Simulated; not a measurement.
**Hg chain started as a zigzag: one chain at several levels of theory**

How many channels does the Hg chain started as a zigzag carry, and how sure is the answer?

Program: an electronic-structure code. Level of theory: DFT PBE, plane waves, PAW; relaxation of a chain's period, in the first sound run; inputs show where later runs differ. Results are calculated unless marked as measured.

This is a report of a sequence of runs, with most program output left out.

### 1. Starting point

The cell holds 2 atoms: 2 Hg. Its edges and angles: a = 9.000 Å, b = 7.500 Å, c = 4.429 Å, α = 90.0°, β = 90.0°, γ = 90.0°. Vacuum lies along a and b. The structure's axis is c.

Coordinates:

```cif
data_structure
_symmetry_space_group_name_H-M 'P 1'
_symmetry_Int_Tables_number 1
_cell_length_a 9.0000
_cell_length_b 7.5000
_cell_length_c 4.4289
_cell_angle_alpha 90.000
_cell_angle_beta 90.000
_cell_angle_gamma 90.000
_cell_volume 298.95
loop_
_atom_site_label
_atom_site_type_symbol
_atom_site_fract_x
_atom_site_fract_y
_atom_site_fract_z
_atom_site_occupancy
Hg1 Hg 0.43459 0.50000 0.00000 1
Hg2 Hg 0.56541 0.50000 0.50000 1
```

### 2. The relaxed wire, level PBE, cutoff 420 eV

Band widths follow the bond lengths, so the chain is relaxed first. The atoms and the third cell vector are free; the box across stays fixed as vacuum. Moments are seeded so that a magnetic state can form if it lies lower. A Fermi-Dirac smearing is set since the result may be a metal. The pressure printed is a third of the stress's trace over the whole box, vacuum included; only the stress along the axis is relaxed.

input.yaml

```yaml
crystal:
  lattice:
    - [9.0, 0.0, 0.0]
    - [0.0, 7.5, 0.0]
    - [0.0, 0.0, 4.4288651258]
  atoms:
    - { symbol: Hg, position: [0.434586962, 0.5, 0.0], spin: 0.5 }
    - { symbol: Hg, position: [0.565413038, 0.5, 0.5], spin: 0.5 }
magnetization:
  spin_polarized: true
kpoints:
  mp_grid: { grid: [1, 1, 19] }
scf:
  occupations: { method: fermi_dirac, width: 0.05 }
hamiltonian:
  xc: pbe
relax:
  cell: { fix: [a, b, alpha, beta, gamma] }
  max_steps: 60
```

The run is started by

```bash
> dft run input.yaml --threads 4 --pin off --max-ram 8192MiB --backend cpu --events-out ev --progress --plain --runs-dir out
```

The job ended after 30 s (4 threads of Arm Neoverse V2, shared host; peak memory 0.58 GiB).

The steps of the relaxation:

```tsv
step	energy less that of the first step (eV)	largest force component (eV/Å)	pressure (GPa)	volume (Å³)
1	0.0000	2.7004	2.70	298.95
2	-0.8763	1.1517	1.00	305.79
3	-1.1594	0.4972	0.40	302.45
4	-1.2684	0.1476	0.11	297.53
5	-1.2931	0.0037	-0.01	292.84
6	-1.2934	0.0004	-0.01	292.19
7	-1.2940	0.0092	-0.02	289.82
8	-1.2947	0.0154	-0.02	286.62
9	-1.2975	0.0294	-0.03	273.71
10	-1.3011	0.0361	-0.02	259.30
11	-1.3044	0.0372	0.00	245.05
12	-1.3097	0.0219	0.02	245.77
13	-1.3110	0.0077	0.03	245.10
14	-1.3112	0.0025	0.04	244.84
15*	-1.3091	0.0026	0.04	244.84
```

Relaxation steps marked * repeat the geometry before them on a plane-wave basis chosen anew for their cell, so energy and pressure can jump there.

Forces are held to the 8 operations that the run works with; a distortion that breaks them can't arise in this run.

```tsv
cell as run	before	after	change
c (Å)	4.429	3.627	-18.1 %
```

The atoms that moved most (Å, along periodic axes as changes of fractional coordinates times the final cell, across vacuum about the mean position):

```tsv
atom	dx	dy	dz	length
Hg1	-0.930	0.000	0.000	0.930
Hg2	0.930	0.000	0.000	0.930
```

The relaxed structure:

```
Hg
1.0
     9.00000    0.00000    0.00000
     0.00000    7.50000    0.00000
     0.00000    0.00000    3.62725
Hg
2
Cartesian
  2.9809 3.7500 0.0000
  6.0191 3.7500 1.8136
```

Numbers from this step:

```
cell length along the wire : 3.627 Å
```

The cell's length comes to 3.627 Å with no moment. That is -18 % against the start, more than a small adjustment.

### 3. The perfect wire, level PBE, cutoff 420 eV

This step: DFT PBE, plane waves, PAW; channels and complex bands of a perfect chain.

At the relaxed period the Bloch states of the perfect chain are found at each energy: those that move forward count the open channels, and those that decay describe how a disturbance dies away inside the wire itself. An energy step of 0.035 eV is under the 0.039 eV that the program asks for its thermal average at 300 K.

input.yaml

```yaml
crystal:
  lattice:
    - [9.0, 0.0, 0.0]
    - [0.0, 7.5, 0.0]
    - [0.0, 0.0, 3.627245831]
  atoms:
    - { symbol: Hg, position: [0.331210011, 0.5, 0.0] }
    - { symbol: Hg, position: [0.668789989, 0.5, 0.5] }
kpoints:
  mp_grid: { grid: [1, 1, 23] }
  band_path: { path: ["Γ", Z], npoints: 60 }
scf:
  occupations: { method: fermi_dirac, width: 0.05 }
hamiltonian:
  xc: pbe
output:
  transmission:
    e_range: [-2, 2]
    de: 0.035
    kmesh: [1, 1]
    reduced_basis: true
    leads: [[0, 0]]
  dos: { projected: true, e_range: [-6, 4] }
  write_potential: true
  write_density: true
  volumetric_format: npy
  elf: true
```

Elapsed: 75 s, on 4 threads; peak memory 0.73 GiB.

This step gave:

| Property | Result |
| --- | --- |
| channels at the energy nearest the Fermi level, one spin | 0 |
| conductance of the lead as this run defines it | 2.00e-25 G₀ |
| slowest decay in the lead at the energy nearest the Fermi level | 0.1968 Å⁻¹ |
| band gap | 2.997 eV |

The open channels of the lead, one spin by energy, zero at the Fermi level:

```tsv
energy (eV)	open channels of the lead, one spin
-2.00	2
-1.90	2
-1.79	2
-1.69	2
-1.58	2
-1.48	0
-1.37	0
-1.23	0
-1.12	0
-1.02	0
-0.92	0
-0.81	0
-0.70	0
-0.60	0
-0.49	0
-0.39	0
-0.28	0
-0.18	0
-0.07	0
-0.01	0
0.07	0
0.17	0
0.28	0
0.38	0
0.48	0
0.59	0
0.69	0
0.80	0
0.91	0
1.01	0
1.11	0
1.22	0
1.36	0
1.47	0
1.57	1
1.68	3
1.78	3
1.89	4
1.99	4
```

The slowest values at each energy, most degenerate partners merged, listed up to 1.5 1/Å. The Im kz of the slowest decaying states by energy, zero at the Fermi level:

```tsv
energy (eV)	decay 1 (Å⁻¹)	decay 2 (Å⁻¹)	decay 3 (Å⁻¹)	decay 4 (Å⁻¹)
-2.000	0.734	0.788	0.895	1.15
-1.790	0.721	0.777	0.890	1.14
-1.615	0.708	0.766	0.885	1.14
-1.405	0.0783	0.692	0.752	0.878
-1.195	0.132	0.674	0.735	0.869
-0.985	0.160	0.654	0.717	0.859
-0.810	0.176	0.636	0.701	0.850
-0.600	0.188	0.612	0.679	0.838
-0.390	0.195	0.586	0.656	0.825
-0.215	0.197	0.562	0.634	0.813
-0.005	0.197	0.531	0.607	0.797
0.205	0.193	0.497	0.576	0.780
0.415	0.186	0.458	0.543	0.762
0.590	0.177	0.422	0.512	0.745
0.800	0.164	0.373	0.472	0.724
1.010	0.145	0.314	0.426	0.701
1.185	0.125	0.253	0.382	0.681
1.395	0.0916	0.145	0.320	0.654
1.605	0.0135	0.240	0.626	0.781
1.815	0.108	0.594	0.743	0.974
```

The electronic bands at the labelled points (eV, zero at the Fermi level):

```tsv
point	band 17	band 18	band 19	band 20	band 21	band 22	band 23	band 24
Γ	-5.72	-5.59	-4.39	-2.69	1.50	1.87	3.47	3.82
halfway	-5.74	-5.68	-3.70	-2.13	2.34	2.67	3.85	4.16
Z	-5.60	-5.60	-1.77	-1.77	1.75	1.75	4.49	4.49
```

ELF in the ca plane at fractional y = 0.500, with atoms of Hg within 0.2 Å of it. It is the smooth field of the valence electrons, not physical close to the nuclei.

Values, 24 rows by 14 columns, each cell a mean:
```
0.00 0.00 0.00 0.00 0.00 0.01 0.01 0.02 0.01 0.01 0.00 0.00 0.00 0.00
0.00 0.01 0.02 0.06 0.11 0.15 0.18 0.18 0.17 0.14 0.10 0.04 0.01 0.00
0.01 0.03 0.08 0.19 0.26 0.30 0.32 0.32 0.31 0.29 0.25 0.16 0.06 0.02
0.03 0.06 0.17 0.29 0.33 0.35 0.35 0.35 0.35 0.35 0.33 0.26 0.14 0.05
0.05 0.11 0.24 0.33 0.35 0.36 0.36 0.37 0.36 0.36 0.35 0.31 0.21 0.09
0.07 0.15 0.29 0.35 0.37 0.41 0.44 0.45 0.43 0.40 0.36 0.34 0.26 0.13
0.09 0.18 0.31 0.36 0.43 0.49 0.53 0.55 0.52 0.47 0.41 0.35 0.28 0.15
0.10 0.20 0.31 0.39 0.46 0.53 0.68 0.77 0.63 0.51 0.45 0.36 0.29 0.16
0.09 0.18 0.30 0.37 0.45 0.51 0.59 0.63 0.56 0.49 0.43 0.35 0.28 0.15
0.07 0.13 0.25 0.33 0.38 0.44 0.47 0.48 0.46 0.42 0.37 0.31 0.22 0.11
0.06 0.08 0.13 0.22 0.28 0.33 0.36 0.37 0.35 0.32 0.27 0.19 0.12 0.07
0.16 0.14 0.11 0.11 0.13 0.19 0.23 0.24 0.22 0.17 0.13 0.10 0.12 0.15
0.32 0.30 0.26 0.19 0.13 0.09 0.09 0.09 0.09 0.10 0.14 0.22 0.27 0.31
0.43 0.41 0.38 0.33 0.27 0.17 0.08 0.06 0.10 0.20 0.28 0.34 0.39 0.42
0.54 0.51 0.47 0.40 0.34 0.26 0.13 0.08 0.17 0.29 0.35 0.42 0.48 0.52
0.75 0.63 0.51 0.44 0.36 0.29 0.15 0.10 0.19 0.31 0.38 0.47 0.53 0.66
0.65 0.57 0.50 0.43 0.36 0.29 0.15 0.09 0.19 0.31 0.37 0.46 0.51 0.60
0.49 0.48 0.44 0.38 0.34 0.28 0.13 0.08 0.17 0.30 0.35 0.40 0.45 0.48
0.39 0.38 0.37 0.35 0.33 0.24 0.10 0.06 0.13 0.27 0.34 0.36 0.37 0.39
0.36 0.36 0.36 0.34 0.29 0.17 0.06 0.04 0.09 0.21 0.30 0.35 0.36 0.36
0.34 0.34 0.33 0.29 0.21 0.10 0.03 0.02 0.04 0.13 0.23 0.31 0.33 0.34
0.26 0.25 0.23 0.17 0.10 0.04 0.01 0.01 0.01 0.05 0.11 0.19 0.23 0.26
0.08 0.07 0.05 0.03 0.01 0.00 0.00 0.00 0.00 0.00 0.01 0.03 0.05 0.07
0.00 0.00 0.00 0.00 0.00 0.00 0.00 0.00 0.00 0.00 0.00 0.00 0.00 0.00
```
Columns run along c (3.6 Å), rows up along a (9.0 Å). Atoms in or near the plane, at fractional coordinates: Hg at (0.00, 0.33), Hg at (0.50, 0.67).

Valence density in the ca plane at fractional y = 0.500, with atoms of Hg within 0.2 Å of it. It is the smooth field of the valence electrons, not physical close to the nuclei.

Ten steps, logarithmic in the rise over the least value, from '_' (0 e/Å³) to '@' (16 e/Å³), each cell a mean:
```
____________________________
____________________________
____________________________
____________________________
________..::::::::....______
____..::--==++**++==::..____
____..--++##%%%%%%**==::..__
__..::==**%%@@@@@@%%**--....
__....--++##@@@@%%##++::..__
____..::--++**##**++--::..__
______..::::------::....____
________..............______
::::....____________......::
++++==::..________....--==++
%%%%**==::..______..::++##%%
@@@@%%++--..____..::--**%%@@
@@@@##++--..____..::--**%%@@
##**++--::..______..::==**##
==--::....__________..::----
......__________________....
____________________________
____________________________
____________________________
____________________________
```
Columns run along c (3.6 Å), rows up along a (9.0 Å). Atoms in or near the plane, at fractional coordinates: Hg at (0.00, 0.33), Hg at (0.50, 0.67).

Electrostatic potential energy in the ca plane at fractional y = 0.500, with atoms of Hg within 0.2 Å of it. With pseudopotentials it is smooth inside the atoms' cores, unlike the true potential.

Ten even steps from '0' (-46 eV) to '9' (4 eV), each cell a mean:
```
99999999999999
99999999999999
99999999999999
99999999999999
99999888899999
99987543468999
99974100015899
99862000003799
99973000004899
99986311247899
99998877789999
99999999999999
88999999999998
44689999999764
00158999998410
00037999986200
00047999997200
11378999998631
67899999999877
99999999999999
99999999999999
99999999999999
99999999999999
99999999999999
```
Columns run along c (3.6 Å; values clipped at the 3rd and 97th percentile), rows up along a (9.0 Å). Atoms in or near the plane, at fractional coordinates: Hg at (0.00, 0.33), Hg at (0.50, 0.67).

By hand: a barrier of this wire, of length L, would pass T ∝ exp(−2κL) at this energy; with κ = 0.197 Å⁻¹ one decade takes ln 10 / (2κ) = 5.85 Å.

At the computed energy nearest the Fermi level there are 0 channels a spin, and the thermal average gives 2.0e-25 G₀; the gap is 3.00 eV.

### 4. Relaxation of atoms and period, cutoff 500 eV

This step: DFT r2SCAN, plane waves, PAW; relaxation of a chain's period.

The relaxation is repeated under another functional. r2SCAN also reads the kinetic-energy density; it often gives larger moments and wider gaps than PBE, at a higher cost. Against the first PBE run of this kind, the cutoff is 500 eV against 420.

input.yaml

```yaml
crystal:
  lattice:
    - [9.0, 0.0, 0.0]
    - [0.0, 7.5, 0.0]
    - [0.0, 0.0, 4.4288651258]
  atoms:
    - { symbol: Hg, position: [0.434586962, 0.5, 0.0], spin: 0.5 }
    - { symbol: Hg, position: [0.565413038, 0.5, 0.5], spin: 0.5 }
magnetization:
  spin_polarized: true
kpoints:
  mp_grid: { grid: [1, 1, 19] }
scf:
  occupations: { method: fermi_dirac, width: 0.05 }
hamiltonian:
  xc: r2scan
relax:
  cell: { fix: [a, b, alpha, beta, gamma] }
  max_steps: 60
```

Elapsed: 2.2 min, on 4 threads; peak memory 1.3 GiB.

The steps of the relaxation:

```tsv
step	energy less that of the first step (eV)	largest force component (eV/Å)	pressure (GPa)	volume (Å³)
1	0.0000	2.5460	2.51	298.95
2	-0.8107	0.9867	0.82	305.92
3	-1.0364	0.3967	0.28	300.69
4	-1.1091	0.1143	0.05	293.04
5	-1.1345	0.0305	-0.08	278.10
6	-1.1536	0.0368	-0.08	263.15
7	-1.1590	0.0641	-0.10	256.22
8	-1.1808	0.0484	-0.06	241.27
9	-1.1918	0.0073	0.07	226.74
10	-1.1916	0.0050	0.04	230.35
11	-1.1918	0.0107	0.04	228.76
12	-1.1919	0.0009	0.05	228.69
13*	-1.1898	0.0010	0.04	228.69
```

Relaxation steps marked * repeat the geometry before them on a plane-wave basis chosen anew for their cell, so energy and pressure can jump there.

Forces are held to the 8 operations that the run works with; a distortion that breaks them can't arise in this run.

```tsv
cell as run	before	after	change
c (Å)	4.429	3.388	-23.5 %
```

The atoms that moved most (Å, along periodic axes as changes of fractional coordinates times the final cell, across vacuum about the mean position):

```tsv
atom	dx	dy	dz	length
Hg1	-0.863	0.000	0.000	0.863
Hg2	0.863	0.000	0.000	0.863
```

Final coordinates:

```xyz
2
Lattice="9.0000 0.0000 0.0000 0.0000 7.5000 0.0000 0.0000 0.0000 3.3879" Properties=species:S:1:pos:R:3
Hg    3.0483    3.7500    0.0000
Hg    5.9517    3.7500    1.6940
```

The cell's length comes to 3.388 Å, -6.6 % against the first run, with no moment. That is -24 % against the start, more than a small adjustment.

### 5. The wire at its relaxed period, level r2SCAN, cutoff 500 eV

This step: DFT r2SCAN, plane waves, PAW; channels and complex bands of a perfect chain.

The channels are counted again under r2SCAN, at the period that it gave. Its window is narrower, to save time.

input.yaml

```yaml
crystal:
  lattice:
    - [9.0, 0.0, 0.0]
    - [0.0, 7.5, 0.0]
    - [0.0, 0.0, 3.3879261745]
  atoms:
    - { symbol: Hg, position: [0.338700719, 0.5, 0.0] }
    - { symbol: Hg, position: [0.661299281, 0.5, 0.5] }
kpoints:
  mp_grid: { grid: [1, 1, 24] }
  band_path: { path: ["Γ", Z], npoints: 60 }
scf:
  occupations: { method: fermi_dirac, width: 0.05 }
hamiltonian:
  xc: r2scan
output:
  transmission:
    e_range: [-0.7, 0.7]
    de: 0.035
    kmesh: [1, 1]
    reduced_basis: true
    leads: [[0, 0]]
  dos: { projected: true, e_range: [-6, 4] }
```

The job ended after 97 s (4 threads; peak memory 1.1 GiB; 5 min of CPU time).

The open channels of the lead, one spin stays at 0 for energy from -0.7 to 0.7 eV.

At the computed energy nearest the Fermi level there are 0 channels a spin; the gap is 2.80 eV.

### 6. Relaxation of atoms and period

This step: DFT PBEsol, plane waves, PAW; relaxation of a chain's period.

The relaxation is repeated under another functional. PBEsol weakens PBE's gradient terms and usually lands between LDA and PBE.

input.yaml

```yaml
crystal:
  lattice:
    - [9.0, 0.0, 0.0]
    - [0.0, 7.5, 0.0]
    - [0.0, 0.0, 4.4288651258]
  atoms:
    - { symbol: Hg, position: [0.434586962, 0.5, 0.0], spin: 0.5 }
    - { symbol: Hg, position: [0.565413038, 0.5, 0.5], spin: 0.5 }
magnetization:
  spin_polarized: true
kpoints:
  mp_grid: { grid: [1, 1, 19] }
scf:
  occupations: { method: fermi_dirac, width: 0.05 }
hamiltonian:
  xc: pbesol
relax:
  cell: { fix: [a, b, alpha, beta, gamma] }
  max_steps: 60
```

It took 28 s on 4 threads; peak memory 0.59 GiB.

Relaxation path:

```tsv
step	energy less that of the first step (eV)	largest force component (eV/Å)	pressure (GPa)	volume (Å³)
1	0.0000	2.3064	2.33	298.95
2	-0.7139	0.8033	0.70	306.45
3	-0.8630	0.3335	0.26	303.66
4	-0.9088	0.0937	0.05	299.08
5	-0.9229	0.0033	-0.04	287.29
6	-0.9343	0.0683	-0.11	272.46
7	-0.9501	0.0966	-0.15	257.90
8	-0.9709	0.1139	-0.18	243.36
9	-0.9948	0.1215	-0.17	228.42
10	-1.0127	0.1139	-0.05	213.90
11	-1.0309	0.0173	0.08	214.84
12	-1.0311	0.0040	0.06	214.99
13*	-1.0292	0.0039	0.06	214.99
```

Relaxation steps marked * repeat the geometry before them on a plane-wave basis chosen anew for their cell, so energy and pressure can jump there.

Forces are held to the 8 operations that the run works with; a distortion that breaks them can't arise in this run.

```tsv
cell as run	before	after	change
c (Å)	4.429	3.185	-28.1 %
```

The atoms that moved most (Å, along periodic axes as changes of fractional coordinates times the final cell, across vacuum about the mean position):

```tsv
atom	dx	dy	dz	length
Hg1	-0.829	0.000	0.000	0.829
Hg2	0.829	0.000	0.000	0.829
```

The relaxed structure:

```xyz
2
Lattice="9.0000 0.0000 0.0000 0.0000 7.5000 0.0000 0.0000 0.0000 3.1850" Properties=species:S:1:pos:R:3
Hg    3.0828    3.7500    0.0000
Hg    5.9172    3.7500    1.5925
```

The cell's length comes to 3.185 Å, -12.2 % against the first run, with no moment. That is -28 % against the start, more than a small adjustment.

### 7. Bands of the perfect wire, level PBEsol, cutoff 420 eV

This step: DFT PBEsol, plane waves, PAW; channels and complex bands of a perfect chain.

The channels are counted again under PBEsol, at the period that it gave.

input.yaml

```yaml
crystal:
  lattice:
    - [9.0, 0.0, 0.0]
    - [0.0, 7.5, 0.0]
    - [0.0, 0.0, 3.1850115395]
  atoms:
    - { symbol: Hg, position: [0.342529562, 0.5, 0.0] }
    - { symbol: Hg, position: [0.657470438, 0.5, 0.5] }
kpoints:
  mp_grid: { grid: [1, 1, 26] }
  band_path: { path: ["Γ", Z], npoints: 60 }
scf:
  occupations: { method: fermi_dirac, width: 0.05 }
hamiltonian:
  xc: pbesol
output:
  transmission:
    e_range: [-2, 2]
    de: 0.035
    kmesh: [1, 1]
    reduced_basis: true
    leads: [[0, 0]]
  dos: { projected: true, e_range: [-6, 4] }
```

Elapsed: 67 s, on 4 threads; peak memory 0.68 GiB; 3.8 min of CPU time.

Open channels of the lead, one spin against energy, zero at the Fermi level:

energy (eV), open channels of the lead, one spin and a bar:
```
    -2.00       2.00 ###############
    -1.90       2.00 ###############
    -1.79       2.00 ###############
    -1.69       2.00 ###############
    -1.58       2.00 ###############
    -1.48       2.00 ###############
    -1.37       2.00 ###############
    -1.23       2.00 ###############
    -1.12       2.00 ###############
    -1.02       2.00 ###############
    -0.92       2.00 ###############
    -0.81       0.00 
    -0.70       0.00 
    -0.60       0.00 
    -0.49       0.00 
    -0.39       0.00 
    -0.28       0.00 
    -0.18       0.00 
    -0.07       0.00 
    -0.01       0.00 
     0.07       0.00 
     0.17       0.00 
     0.28       0.00 
     0.38       0.00 
     0.48       0.00 
     0.59       0.00 
     0.69       0.00 
     0.80       0.00 
     0.91       1.00 ########
     1.01       1.00 ########
     1.11       4.00 ##############################
     1.22       4.00 ##############################
     1.36       4.00 ##############################
     1.47       4.00 ##############################
     1.57       4.00 ##############################
     1.68       4.00 ##############################
     1.78       4.00 ##############################
     1.89       4.00 ##############################
     1.99       4.00 ##############################
```

At the computed energy nearest the Fermi level there are 0 channels a spin, and the thermal average gives 3.7e-15 G₀; the gap is 1.78 eV.

[end of part 1 of 2]

[Logs are printed without paths, hosts, clocks, repeated set-up lines and the standing remarks that a program may print on its own settings, such as how far it seeks lower states.]

[Hosts, paths, dates, database ids (printed as entryN), source tags and the programs' standing remarks are cut or masked in the printed files.]
